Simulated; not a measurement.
# AlP: the cell at several levels of theory

Cell and atoms of AlP, NiAs type are relaxed in turn with PBE and r2SCAN. This is a trial cell built on a prototype, not taken from a measured structure, and it needn't be the compound's ground state.

Program: an electronic-structure code. PAW datasets, plane waves, zero pressure. All values are calculated for a non-magnetic cell, which may be hypothetical.

**1. The cell**

This is the cell as the run starts from it, not yet at rest; its lengths are not the crystal's.

It is hexagonal, P6_3/mmc (No. 194); a = 3.361 Å, c = 5.479 Å in the conventional setting, 13.40 Å³ an atom. Near Al stand 6 P at 2.38 Å; near P stand 6 Al at 2.38 Å.

Structure file:

```
Al P
1.0
     3.36108    0.00000    0.00000
    -1.68054    2.91078    0.00000
     0.00000    0.00000    5.47856
Al P
2 2
Cartesian
  0.0000 0.0000 0.0000
  0.0000 0.0000 2.7393
  0.0000 1.9405 1.3696
  1.6805 0.9703 4.1089
```

**2. PBE: cell and atoms**

File input.yaml:

```yaml
crystal:
  lattice:
    - [3.36108186, 0.0, 0.0]
    - [-1.68054093, 2.910782275, 0.0]
    - [0.0, 0.0, 5.4785634318]
  atoms:
    - { symbol: Al, position: [0.0, 0.0, 0.0] }
    - { symbol: Al, position: [0.0, 0.0, 0.5] }
    - { symbol: P, position: [0.3333333333, 0.6666666667, 0.25] }
    - { symbol: P, position: [0.6666666667, 0.3333333333, 0.75] }
kpoints:
  mp_grid: { grid: [12, 12, 4] }
hamiltonian:
  xc: pbe
scf:
  occupations: { method: fermi_dirac, width: 0.02 }
relax:
  f_tol: 0.005
  cell: {}
```

Started as:

```
dft run input.yaml --threads 2 --pin off --max-ram 2211MiB --backend cpu --events-out ev --progress --plain --runs-dir out
```

The program printed:

```text
Warning: RAYON_NUM_THREADS=2 ignored (pool sized by the plan → 2); use --threads N
Engine: dft, aarch64-unknown-linux-gnu
Pseudopotentials: kind: paw
Pseudopotential: Al, paw, valence charge 3, recommended cutoff 420 eV (normal), Al.paw
Pseudopotential: P, paw, valence charge 5, recommended cutoff 420 eV (normal), P.paw
Functional definition: PBE
  parameter kappa = 0.804
  parameter beta = 0.06672455060314922
  exchange = pbe_x(kappa = kappa, mu = beta*pi^2/3)
  correlation = pbe_c(beta = beta)
Crystal: 4 atoms, lattice volume = 53.599 Å³
Basis set: ecut = 420 eV, 1087 PW (Γ), exchange–correlation on 48×48×80 points (8 copies of the dense FFT grid, shifted against one another)
Bands: 12, of which v1, the nominal top of the filled ones, is band 8 counted from 1 (7 counted from 0)
Symmetry: 24 space group operations
Space group: P63/mmc (ITA 194), of the structure as read, at distance tolerance 3.8e-5 Å
k-points: 57 of 576
Non-local potential: Al, projectors of the file, l = 0: 2, l = 1: 2, l = 2: 1
Non-local potential: P, projectors of the file, l = 0: 2, l = 1: 2, l = 2: 2
PAW form: soft (Blöchl's): semilocal exchange-correlation on the pseudo side does not see the compensation charge
PAW one-centre angular grid: Al, 110 points (default); XC on 64 Gauss nodes
PAW one-centre angular grid: P, 110 points (default); XC on 64 Gauss nodes
Initial density: superposition of atomic densities (neutral atoms: chi_scale 0, normalization atom), corrected by the library's trained network
Initial wavefunctions: pseudopotential atomic-orbital guess
Functional: x = pbe(κ = 0.804, μ = 0.2195149727645171), c = pbe(β = 0.06672455060314922)
SCF iter   1: F=—  HF=-2587.000730 eV  |F-HF|=—  |Δ(HF+E_count)|=         —  Δρ=2.22e-3  dr2=1.81e-3  ethr=1.77e-3  ⟨swp⟩=7.1  Hψ=5247  notcnv=0
preconditioner: auto → none  [metal: Δε(μ)=0.070 eV  Ē_g=9.437 eV  σ=0.020 eV  W_gap=0.47  n_scr=8 (ndim 8)  ℏωp=20.3 eV  f_vac=0.000  D(μ)=0.74/eV (n_scr^D=2)  sad-step TF]
SCF iter   2: F=—  HF=-2587.000804 eV  |F-HF|=—  |Δ(HF+E_count)|=   7.38e-5  Δρ=1.30e-3  dr2=6.24e-4  ethr=1.13e-5  ⟨swp⟩=2.2  Hψ=1569  notcnv=0
SCF iter   3: F=—  HF=-2587.000847 eV  |F-HF|=—  |Δ(HF+E_count)|=   4.35e-5  Δρ=3.75e-4  dr2=1.18e-4  ethr=3.90e-6  ⟨swp⟩=2.1  Hψ=1112  notcnv=0
SCF iter   4: F=—  HF=-2587.000803 eV  |F-HF|=—  |Δ(HF+E_count)|=   4.47e-5  Δρ=1.06e-4  dr2=7.61e-6  ethr=7.40e-7  ⟨swp⟩=2.5  Hψ=1166  notcnv=0
SCF iter   5: F=—  HF=-2587.000841 eV  |F-HF|=—  |Δ(HF+E_count)|=   3.86e-5  Δρ=4.46e-5  dr2=1.62e-6  ethr=4.75e-8  ⟨swp⟩=2.0  Hψ=1140  notcnv=0
SCF iter   6: F=—  HF=-2587.000841 eV  |F-HF|=—  |Δ(HF+E_count)|=   5.43e-7  Δρ=1.47e-5  dr2=1.77e-7  ethr=1.02e-8  ⟨swp⟩=2.1  Hψ=1138  notcnv=0
SCF iter   7: F=-2587.000841 eV  HF=-2587.000841 eV  |F-HF|=5.42e-9  |Δ(HF+E_count)|=   6.30e-8  Δρ=3.06e-6  dr2=7.70e-9  ethr=6.25e-10  ⟨swp⟩=4.0  Hψ=2282  notcnv=0
SCF 1 converged in 7 iterations: F = -2587.000841 eV  dr2 = 7.70e-9
relax step   1: F+E_penalty+E_count = -2587.00084076 eV  Δ(F+E_penalty+E_count) = +0.000e0 eV  max|allowed force component| = 1.480e-16 eV/Å  Δτ_max = 0.0000 Å  P = +29.816 GPa  Ω = 53.599 Å³  (7 SCF iters, dr2 threshold 1.00e-7 eV, accepted)
Crystal: 4 atoms, lattice volume = 60.047 Å³
Basis set: ecut = 420 eV, 1141 PW (Γ), exchange–correlation on 48×48×80 points (8 copies of the dense FFT grid, shifted against one another)
Initial density: handed on by an earlier stage of this run
Initial wavefunctions: those handed on with the density
iter 1 solved again at ethr=1.50e-4 eV; its pass at ethr=3.10e-3 eV (dr2=2.41e-2 eV) is discarded
SCF iter   1: F=—  HF=-2587.770707 eV  |F-HF|=—  |Δ(HF+E_count)|=         —  Δρ=5.45e-3  dr2=2.38e-2  ethr=1.50e-4  ⟨swp⟩=1.2  Hψ=5716  notcnv=0
preconditioner: auto → none  [metal: Δε(μ)=0.012 eV  Ē_g=8.881 eV  σ=0.020 eV  W_gap=0.14  n_scr=8 (ndim 8)  ℏωp=19.2 eV  f_vac=0.000  D(μ)=0.46/eV (n_scr^D=2)]
SCF iter   2: F=—  HF=-2587.762207 eV  |F-HF|=—  |Δ(HF+E_count)|=   8.50e-3  Δρ=2.10e-3  dr2=2.45e-3  ethr=1.49e-4  ⟨swp⟩=2.9  Hψ=1355  notcnv=0
SCF iter   3: F=—  HF=-2587.761301 eV  |F-HF|=—  |Δ(HF+E_count)|=   9.05e-4  Δρ=6.15e-4  dr2=2.52e-4  ethr=1.53e-5  ⟨swp⟩=2.8  Hψ=1339  notcnv=0
SCF iter   4: F=—  HF=-2587.761225 eV  |F-HF|=—  |Δ(HF+E_count)|=   7.69e-5  Δρ=1.10e-4  dr2=4.47e-6  ethr=1.57e-6  ⟨swp⟩=2.8  Hψ=1184  notcnv=0
SCF iter   5: F=-2587.761228 eV  HF=-2587.761228 eV  |F-HF|=1.04e-7  |Δ(HF+E_count)|=   3.09e-6  Δρ=1.46e-5  dr2=7.60e-8  ethr=2.50e-9  ⟨swp⟩=4.6  Hψ=2367  notcnv=0
SCF 2 converged in 5 iterations: F = -2587.761228 eV  dr2 = 7.60e-8
relax step   2: F+E_penalty+E_count = -2587.76122775 eV  Δ(F+E_penalty+E_count) = -7.604e-1 eV  max|allowed force component| = 2.961e-16 eV/Å  Δτ_max = 0.0000 Å  P = +9.556 GPa  Ω = 60.047 Å³  energy of the carried Pulay correction = -2.014e-3 eV  (5 SCF iters, dr2 threshold 4.00e-7 eV, accepted)
Crystal: 4 atoms, lattice volume = 63.760 Å³
Basis set: ecut = 420 eV, 1237 PW (Γ), exchange–correlation on 48×48×80 points (8 copies of the dense FFT grid, shifted against one another)
iter 1 solved again at ethr=5.68e-5 eV; its pass at ethr=3.10e-3 eV (dr2=9.08e-3 eV) is discarded
SCF iter   1: F=—  HF=-2587.889006 eV  |F-HF|=—  |Δ(HF+E_count)|=         —  Δρ=3.39e-3  dr2=8.83e-3  ethr=5.68e-5  ⟨swp⟩=1.7  Hψ=5759  notcnv=0
preconditioner: auto → none  [metal: Δε(μ)=0.012 eV  Ē_g=8.597 eV  σ=0.020 eV  W_gap=0.15  n_scr=8 (ndim 8)  ℏωp=18.6 eV  f_vac=0.000  D(μ)=0.58/eV (n_scr^D=2)]
SCF iter   2: F=—  HF=-2587.886213 eV  |F-HF|=—  |Δ(HF+E_count)|=   2.79e-3  Δρ=1.40e-3  dr2=1.24e-3  ethr=5.52e-5  ⟨swp⟩=3.0  Hψ=1350  notcnv=0
SCF iter   3: F=—  HF=-2587.885819 eV  |F-HF|=—  |Δ(HF+E_count)|=   3.94e-4  Δρ=3.29e-4  dr2=1.02e-4  ethr=7.78e-6  ⟨swp⟩=2.7  Hψ=1156  notcnv=0
SCF iter   4: F=—  HF=-2587.885756 eV  |F-HF|=—  |Δ(HF+E_count)|=   6.21e-5  Δρ=6.74e-5  dr2=1.96e-6  ethr=6.37e-7  ⟨swp⟩=2.5  Hψ=1131  notcnv=0
SCF iter   5: F=-2587.885757 eV  HF=-2587.885757 eV  |F-HF|=3.53e-8  |Δ(HF+E_count)|=   6.46e-7  Δρ=8.75e-6  dr2=2.80e-8  ethr=2.50e-9  ⟨swp⟩=4.1  Hψ=2288  notcnv=0
SCF 3 converged in 5 iterations: F = -2587.885757 eV  dr2 = 2.80e-8
relax step   3: F+E_penalty+E_count = -2587.88575717 eV  Δ(F+E_penalty+E_count) = -1.245e-1 eV  max|allowed force component| = 4.441e-16 eV/Å  Δτ_max = 0.0000 Å  P = +1.752 GPa  Ω = 63.760 Å³  energy of the carried Pulay correction = -3.069e-3 eV  (5 SCF iters, dr2 threshold 4.00e-7 eV, accepted)
Crystal: 4 atoms, lattice volume = 64.811 Å³
Basis set: ecut = 420 eV, 1255 PW (Γ), exchange–correlation on 48×48×80 points (8 copies of the dense FFT grid, shifted against one another)
iter 1 solved again at ethr=4.30e-6 eV; its pass at ethr=3.10e-3 eV (dr2=6.88e-4 eV) is discarded
SCF iter   1: F=—  HF=-2587.893802 eV  |F-HF|=—  |Δ(HF+E_count)|=         —  Δρ=8.87e-4  dr2=6.81e-4  ethr=4.30e-6  ⟨swp⟩=2.1  Hψ=5645  notcnv=0
preconditioner: auto → none  [insulator: Δε(μ)=0.068 eV  Ē_g=8.525 eV  σ=0.020 eV  W_gap=0.66  n_scr=8 (ndim 8)  ℏωp=18.4 eV  f_vac=0.000  D(μ)=0.35/eV (n_scr^D=0)  ε∞_Penn≈5.7]
SCF iter   2: F=—  HF=-2587.893638 eV  |F-HF|=—  |Δ(HF+E_count)|=   1.64e-4  Δρ=3.34e-4  dr2=5.02e-5  ethr=4.25e-6  ⟨swp⟩=2.7  Hψ=1162  notcnv=0
SCF iter   3: F=—  HF=-2587.893601 eV  |F-HF|=—  |Δ(HF+E_count)|=   3.62e-5  Δρ=1.35e-4  dr2=7.68e-6  ethr=3.14e-7  ⟨swp⟩=2.1  Hψ=1136  notcnv=0
SCF iter   4: F=-2587.893605 eV  HF=-2587.893604 eV  |F-HF|=1.08e-7  |Δ(HF+E_count)|=   3.02e-6  Δρ=1.95e-5  dr2=1.41e-7  ethr=2.50e-9  ⟨swp⟩=3.0  Hψ=2892  notcnv=0
SCF 4 converged in 4 iterations: F = -2587.893605 eV  dr2 = 1.41e-7
relax step   4: F+E_penalty+E_count = -2587.89360455 eV  Δ(F+E_penalty+E_count) = -7.847e-3 eV  max|allowed force component| = 1.480e-16 eV/Å  Δτ_max = 0.0000 Å  P = -0.006 GPa  Ω = 64.811 Å³  energy of the carried Pulay correction = -3.359e-3 eV  (4 SCF iters, dr2 threshold 4.00e-7 eV, accepted)
Crystal: 4 atoms, lattice volume = 64.791 Å³
Basis set: ecut = 420 eV, 1243 PW (Γ), exchange–correlation on 48×48×80 points (8 copies of the dense FFT grid, shifted against one another)
iter 1 solved again at ethr=1.96e-7 eV; its pass at ethr=3.10e-3 eV (dr2=3.14e-5 eV) is discarded
SCF iter   1: F=—  HF=-2587.894380 eV  |F-HF|=—  |Δ(HF+E_count)|=         —  Δρ=2.32e-4  dr2=3.62e-5  ethr=1.96e-7  ⟨swp⟩=2.5  Hψ=5404  notcnv=0
preconditioner: auto → none  [insulator: Δε(μ)=0.083 eV  Ē_g=8.529 eV  σ=0.020 eV  W_gap=0.75  n_scr=8 (ndim 8)  ℏωp=18.5 eV  f_vac=0.000  D(μ)=0.31/eV (n_scr^D=0)  ε∞_Penn≈5.7]
SCF iter   2: F=—  HF=-2587.894333 eV  |F-HF|=—  |Δ(HF+E_count)|=   4.68e-5  Δρ=9.92e-5  dr2=5.29e-6  ethr=1.96e-7  ⟨swp⟩=2.3  Hψ=1149  notcnv=0
SCF iter   3: F=-2587.894333 eV  HF=-2587.894333 eV  |F-HF|=1.07e-7  |Δ(HF+E_count)|=   6.00e-8  Δρ=2.49e-5  dr2=3.81e-7  ethr=2.50e-9  ⟨swp⟩=3.0  Hψ=2713  notcnv=0
SCF 5 converged in 3 iterations: F = -2587.894333 eV  dr2 = 3.81e-7
relax step   5: F+E_penalty+E_count = -2587.89433273 eV  Δ(F+E_penalty+E_count) = -7.282e-4 eV  max|allowed force component| = 1.480e-16 eV/Å  Δτ_max = 0.0000 Å  P = +0.010 GPa  Ω = 64.791 Å³  energy of the carried Pulay correction = -3.353e-3 eV  (3 SCF iters, dr2 threshold 4.00e-7 eV, accepted)
Basis set: ecut = 420 eV, 1243 PW (Γ), exchange–correlation on 50×50×80 points (8 copies of the dense FFT grid, shifted against one another)
Initial wavefunctions: pseudopotential atomic-orbital guess (no wavefunctions were taken with the density)
iter 1 solved again at ethr=1.79e-7 eV; its pass at ethr=3.10e-3 eV (dr2=2.87e-5 eV) is discarded
SCF iter   1: F=—  HF=-2587.904123 eV  |F-HF|=—  |Δ(HF+E_count)|=         —  Δρ=2.36e-4  dr2=3.88e-6  ethr=1.79e-7  ⟨swp⟩=3.1  Hψ=7400  notcnv=0
preconditioner: auto → none  [insulator: Δε(μ)=0.084 eV  Ē_g=8.528 eV  σ=0.020 eV  W_gap=0.75  n_scr=8 (ndim 8)  ℏωp=18.5 eV  f_vac=0.000  D(μ)=0.31/eV (n_scr^D=0)  ε∞_Penn≈5.7]
SCF iter   2: F=—  HF=-2587.904178 eV  |F-HF|=—  |Δ(HF+E_count)|=   5.46e-5  Δρ=1.21e-4  dr2=1.03e-6  ethr=2.43e-8  ⟨swp⟩=2.6  Hψ=1222  notcnv=0
SCF iter   3: F=—  HF=-2587.904189 eV  |F-HF|=—  |Δ(HF+E_count)|=   1.11e-5  Δρ=1.17e-5  dr2=1.00e-7  ethr=6.44e-9  ⟨swp⟩=2.0  Hψ=1139  notcnv=0
SCF iter   4: F=—  HF=-2587.904189 eV  |F-HF|=—  |Δ(HF+E_count)|=  7.28e-10  Δρ=1.99e-6  dr2=8.06e-10  ethr=6.25e-10  ⟨swp⟩=2.1  Hψ=1052  notcnv=0
SCF iter   5: F=-2587.904189 eV  HF=-2587.904189 eV  |F-HF|=1.82e-12  |Δ(HF+E_count)|=   2.28e-9  Δρ=2.31e-7  dr2=3.49e-11  ethr=1.00e-12  ⟨swp⟩=3.1  Hψ=2969  notcnv=0
SCF 6 converged in 5 iterations: F = -2587.904189 eV  dr2 = 3.49e-11
relax step   6: F+E_penalty+E_count = -2587.90418926 eV  Δ(F+E_penalty+E_count) = -9.857e-3 eV  max|allowed force component| = 7.401e-17 eV/Å  Δτ_max = 0.0000 Å  P = +0.225 GPa  Ω = 64.791 Å³  stress off target by 2.34e-1 GPa  SCF on the basis re-selected at this cell (its energy is not comparable with the rows above)  (5 SCF iters)
basis re-selected at this cell: Δ(F+E_penalty+E_count) = -9.857e-3 eV, ΔP = +0.215 GPa vs the last step (what re-selecting the basis moved, of the pressure what is left beyond the Pulay correction that the steps carried, after the strain that the cell walked since its last selection, with what the two solves' SCF thresholds leave and, on support functions, any second-order correction that the steps lacked; it is no measure of the basis error at this ecutwfc). The dense FFT grid was sized anew with the basis: this SCF ran on 25×25×40 points, the steps before it on 24×24×40, so part of this shift can come from that change (see relax.cell in the input reference). This SCF's stress stands 2.34e-1 GPa from its target on what of the cell is left free (relax.cell.stress_tol is 5.00e-2 GPa) and its largest allowed force component is 7.40e-17 eV/Å (relax.f_tol is 5.00e-3 eV/Å): not within both, so this SCF does not close the relaxation
Crystal: 4 atoms, lattice volume = 64.934 Å³
iter 1 solved again at ethr=5.25e-8 eV; its pass at ethr=3.10e-3 eV (dr2=8.40e-6 eV) is discarded
SCF iter   1: F=—  HF=-2587.904238 eV  |F-HF|=—  |Δ(HF+E_count)|=         —  Δρ=9.93e-5  dr2=8.79e-6  ethr=5.25e-8  ⟨swp⟩=2.1  Hψ=5288  notcnv=0
preconditioner: auto → none  [insulator: Δε(μ)=0.084 eV  Ē_g=8.518 eV  σ=0.020 eV  W_gap=0.75  n_scr=8 (ndim 8)  ℏωp=18.4 eV  f_vac=0.000  D(μ)=0.31/eV (n_scr^D=0)  ε∞_Penn≈5.7]
SCF iter   2: F=—  HF=-2587.904255 eV  |F-HF|=—  |Δ(HF+E_count)|=   1.79e-5  Δρ=3.80e-5  dr2=9.31e-7  ethr=5.25e-8  ⟨swp⟩=2.6  Hψ=1174  notcnv=0
SCF iter   3: F=-2587.904255 eV  HF=-2587.904255 eV  |F-HF|=4.08e-8  |Δ(HF+E_count)|=   3.08e-7  Δρ=1.14e-5  dr2=1.03e-7  ethr=8.58e-10  ⟨swp⟩=4.3  Hψ=2308  notcnv=0
SCF 7 converged in 3 iterations: F = -2587.904255 eV  dr2 = 1.03e-7
relax step   7: F+E_penalty+E_count = -2587.90425513 eV  Δ(F+E_penalty+E_count) = -6.588e-5 eV  max|allowed force component| = 4.441e-16 eV/Å  Δτ_max = 0.0000 Å  P = -0.007 GPa  Ω = 64.934 Å³  energy of the carried Pulay correction = -3.254e-5 eV  (3 SCF iters, dr2 threshold 1.37e-7 eV, accepted)
iter 1 solved again at ethr=1.47e-7 eV; its pass at ethr=3.10e-3 eV (dr2=2.35e-5 eV) is discarded
SCF iter   1: F=—  HF=-2587.904266 eV  |F-HF|=—  |Δ(HF+E_count)|=         —  Δρ=1.22e-5  dr2=1.24e-7  ethr=1.47e-7  ⟨swp⟩=3.1  Hψ=7397  notcnv=0
SCF iter   2: F=—  HF=-2587.904287 eV  |F-HF|=—  |Δ(HF+E_count)|=   2.12e-5  Δρ=5.69e-6  dr2=1.62e-8  ethr=7.76e-10  ⟨swp⟩=2.0  Hψ=1140  notcnv=0
SCF iter   3: F=—  HF=-2587.904287 eV  |F-HF|=—  |Δ(HF+E_count)|=   2.37e-9  Δρ=2.40e-6  dr2=3.02e-9  ethr=1.01e-10  ⟨swp⟩=2.2  Hψ=1116  notcnv=0
SCF iter   4: F=-2587.904287 eV  HF=-2587.904287 eV  |F-HF|=1.23e-11  |Δ(HF+E_count)|=   1.35e-9  Δρ=2.02e-7  dr2=3.53e-11  ethr=1.00e-12  ⟨swp⟩=3.2  Hψ=3025  notcnv=0
SCF 8 converged in 4 iterations: F = -2587.904287 eV  dr2 = 3.53e-11
relax step   8: F+E_penalty+E_count = -2587.90428692 eV  Δ(F+E_penalty+E_count) = -3.178e-5 eV  max|allowed force component| = 2.961e-16 eV/Å  Δτ_max = 0.0000 Å  P = -0.007 GPa  Ω = 64.934 Å³  stress off target by 1.19e-2 GPa  SCF on the basis re-selected at this cell (its energy is not comparable with the rows above)  (4 SCF iters)
basis re-selected at this cell: Δ(F+E_penalty+E_count) = -3.178e-5 eV, ΔP = -0.000 GPa vs the last step (what re-selecting the basis moved, of the pressure what is left beyond the Pulay correction that the steps carried, after the strain that the cell walked since its last selection, with what the two solves' SCF thresholds leave and, on support functions, any second-order correction that the steps lacked; it is no measure of the basis error at this ecutwfc). This SCF's stress stands 1.19e-2 GPa from its target on what of the cell is left free (relax.cell.stress_tol is 5.00e-2 GPa) and its largest allowed force component is 2.96e-16 eV/Å (relax.f_tol is 5.00e-3 eV/Å): within both
SCF converged after 4 iterations
Free energy (F): -2587.904287 eV
Harris-Foulkes:  -2587.904287 eV  (|F-HF|=1.23e-11)
Internal energy: -2587.903826 eV  (E = F + TS)
E sigma→0 (E₀):  -2587.904057 eV
Entropy (-TS):   -0.000461 eV (-0.115 meV/atom)
Fermi energy:    8.178322 eV
--- Per-component energies (eV) ---
  E_band       = 47.369071
  E_kinetic    = 190.326834
  E_local      = -80.699031  (includes V_loc(G=0)·N_el)
  E_nonlocal   = 87.127909
  E_hartree    = 27.502182
  E_xc         = -204.538357
  E_vxc        = -182.355916  (∫ρ·V_xc dr)
  E_paw        = -2073.039211  (= ΣΔE_a)
  E_vpaw       = -22.035134  (= ΣTr[D̂ρ^β])
  E_aug_tail   = 0.000002  (compensation charges beyond the density's cutoff)
  E_ewald      = -534.584154
  E_smearing   = -0.000461  (= −TS)
  E_closure    = -0.000000  (closes the sum)
  Σ components = -2587.904287   (vs F -2587.904287, Δ=0.00e0)
--- Forces (eV/Å), atoms counted from 1 ---
  atom   1  Al     0.00000000     0.00000000     0.00000000
  atom   2  Al     0.00000000     0.00000000     0.00000000
  atom   3  P     -0.00000000    -0.00000000     0.00000000
  atom   4  P      0.00000000     0.00000000    -0.00000000
  max |Σ_I F_I| component: 1.11e-16 eV/Å
--- Stress (GPa, compression-positive) ---
       -0.004027       0.000000      -0.000000
       -0.000000      -0.004027      -0.000000
       -0.000000      -0.000000      -0.011885
  P = ⅓ Tr σ = -0.0066 GPa (-0.066 kbar)
--- Relaxed structure (6 steps of the walk, 6 accepted, 2 SCFs on fresh bases) ---
  F+E_penalty+E_count = -2587.90428692 eV   max|allowed force component| = 2.961e-16 eV/Å   (the final SCF, on the basis selected at the relaxed cell)
  cell:  # Å, volume = 64.9345 Å³
    - [3.6098469147606442, 0.0, 0.0]
    - [-1.8049234573803221, 3.126219131955597, 0.0]
    - [0.0, 0.0, 5.753965292781608]
  atoms:
    - { symbol: Al, position: [4.424877144503638e-36, 1.5238281664793796e-35, -3.5153922526629677e-35] }
    - { symbol: Al, position: [3.9628132199099664e-35, -5.846546371601864e-35, 0.5] }
    - { symbol: P, position: [0.33333333333333337, 0.6666666666666669, 0.25] }
    - { symbol: P, position: [0.6666666666666667, 0.3333333333333333, 0.7500000000000001] }
```

It took 15 s on 2 threads of an Arm CPU, shared host; peak memory 0.41 GiB.

Ionic steps:

| step | energy change (meV/atom) | largest force (eV/Å) | pressure (GPa) | volume (Å³/atom) |
| --- | --- | --- | --- | --- |
| 1 | 0.0 | 0.0000 | 29.82 | 13.400 |
| 2 | -190.1 | 0.0000 | 9.56 | 15.012 |
| 3 | -221.2 | 0.0000 | 1.75 | 15.940 |
| 4 | -223.2 | 0.0000 | -0.01 | 16.203 |
| 5 | -223.4 | 0.0000 | 0.01 | 16.198 |
| 6 | -225.8 | 0.0000 | 0.23 | 16.198 |
| 7 | -225.9 | 0.0000 | -0.01 | 16.234 |
| 8 | -225.9 | 0.0000 | -0.01 | 16.234 |

Step 6 solves the same cell on a plane-wave basis chosen anew, so the energy can jump there without a move.

The table lists every geometry solved, with passes on a fresh basis, whose energies don't compare exactly with the rows above.

|  | before | after | change |
| --- | --- | --- | --- |
| a (Å) | 3.361 | 3.610 | +7.40 % |
| c (Å) | 5.479 | 5.754 | +5.03 % |
| volume (Å³/atom) | 13.400 | 16.234 | +21.15 % |
| shortest distance (Å) | 2.375 | 2.532 | +6.62 % |
| space group | P6_3/mmc | P6_3/mmc | same |

(Continued in part 2 of 2.)
